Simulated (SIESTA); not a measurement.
Something may be wrong with this SIESTA 5.4.2 calculation of PtS.

run.py

```python
from ase.io import read
from ase.calculators.siesta import Siesta
from ase.units import Ry, GPa
from ase.optimize import BFGS
from ase.filters import FrechetCellFilter

atoms = read("PtS.xyz")

fdf = {
    'SCFMustConverge': False,
    'DM.InitSpin': ['  1   0.000', '  2   0.000'],
    'DFTU.ProjectorGenerationMethod': '1',
    'DFTU.Proj': ['Pt.1 1', 'n=5 2', '8.00 0.00', '0.0'],
    'DFTU.FirstIteration': 'true',
    'OccupationFunction': 'FD',
    'ElectronicTemperature': '0.05 eV',
    'MaxSCFIterations': '80',
    'SCF.Mixer.Method': 'Pulay',
    'SCF.Mixer.Weight': '0.1',
    'SCF.Mixer.History': '10',
    'SCF.DM.Tolerance': '5.0e-05',
    'SCF.H.Tolerance': '1.0e-03 eV',
    'WriteForces': 'true',
    'Charge.Mulliken': 'end',
    'SolutionMethod': 'davidson',
}
calc = Siesta(
    label="PtS",
    command="siesta < PREFIX.fdf > PREFIX.out",
    pseudo_path="pseudos",
    pseudo_qualifier="",
    xc=('GGA', 'PBE'),
    basis_set="SZP",
    mesh_cutoff=800 * Ry,
    energy_shift=0.002 * Ry,
    kpts=[6, 6, 6],
    spin="collinear",
    fdf_arguments=fdf,
)
atoms.calc = calc

opt = BFGS(FrechetCellFilter(atoms), trajectory="relax.traj")
converged = opt.run(fmax=0.04, steps=40)
print("converged:", converged)
print("cell (A):", atoms.cell.cellpar().round(5))
print("scaled positions:")
print(atoms.get_scaled_positions().round(6))
print(f"energy = {atoms.get_potential_energy():.6f} eV")
free = atoms.get_potential_energy(force_consistent=True)
print(f"free energy = {free:.6f} eV")
print("forces (eV/A):")
print(atoms.get_forces(apply_constraint=False).round(6))
print("stress (GPa, Voigt order, tension positive):", (atoms.get_stress() / GPa).round(4))
```

File PtS.xyz:

```xyz
2
Lattice="0.0000000000 2.8954083300 2.8954083300 2.8954083300 0.0000000000 2.8954083300 2.8954083300 2.8954083300 0.0000000000" Properties=species:S:1:pos:R:3 pbc="T T T"
Pt     0.0000000000      0.0000000000      0.0000000000
S      1.4477041650      1.4477041650      1.4477041650
```

Potentials or basis: PseudoDojo 0.4 standard (PBE files), SZP (energy shift 0.002 Ry).

Command:

```bash
$ python run.py
```

Output:

```text
redata: The method of solution must be either OrderN, OMM, Diagon, Transiesta, or Dummy
Stopping Program from Node:    0

Program received signal SIGABRT: Process abort signal.

Backtrace for this error:
#0  0x5eef4ba9f957 in ???
#1  0x5eef570d4cac in __pthread_kill_implementation
#2  0x5eef5707bfb7 in raise
#3  0x5eef57065d37 in abort
#4  0x5eef4bd20e27 in ???
#5  0x5eef4bad90bb in audit_list_next
#6  0x5eef4bad061f in dfs_traversal.part.0
#7  0x5eef57066573 in __libc_start_call_main
#8  0x5eef57066657 in __libc_start_main_impl
#9  0x5eef4bad07af in _dl_sort_maps
#10  0xffffffffffffffff in ???
Aborted
Traceback (most recent call last):
ase.calculators.calculator.CalculationFailed: Calculator "siesta" failed with command "siesta < PtS.fdf > PtS.out" failed in <dir> with error code 134
```

Task: Diagnose the run.

Result: The program refused the input. The input holds a flaw that was put in on purpose: solution method that doesn't exist (SolutionMethod = davidson).

Timing: the PBE+U cell relaxation behind this (2 atoms in its input) lasted 0.89 s of wall time on one thread of Arm Neoverse V1. The host was shared with other jobs, which can slow a run.
